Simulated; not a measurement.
Cu Kα1 powder pattern (kinematic, no thermal factors).
2θ (°) (relative intensity): 15.94 (52), 32.19 (37), 43.55 (100), 44.61 (43), 48.65 (2), 51.52 (15), 58.68 (11), 62.89 (2), 67.35 (8), 72.42 (5), 77.74 (10), 79.22 (13), 81.46 (1), 88.09 (6), 89.58 (8)

The pattern is computed from a structure relaxed with the program, DFT PBE+D3(BJ), scalar-relativistic, plane waves, PAW. No spin polarisation. Its elements are C, F.

Q: Give the structure.

A: CF2.
Space group R-3m:H (No. 166). a = 2.416 Å, b = 2.416 Å, c = 16.671 Å, α = 90.00°, β = 90.00°, γ = 120.00°
```
atom  site  symmetry       x       y       z
   C    3a       -3m  0.0000  0.0000  0.0000
   F    6c        3m  0.3333  0.6667  0.7483
```

A pattern alone doesn't exclude other cells with like lines; this is the one computed.

Another cell of CF2 relaxed alike, in Cmcm, lies 1.64 eV/atom lower, so this cell isn't the stable form at this level.

The cell was found from a structure generator's guess, not taken from experiment.

Timing: 3 of the runs behind this (inputs of 3 to 6 atoms) needed 2.3 to 8.4 min of wall time each, on one thread of Intel Xeon at 2.5 GHz (Skylake/Cascade Lake). The hosts were shared, so the times are rough. The program was a development build.
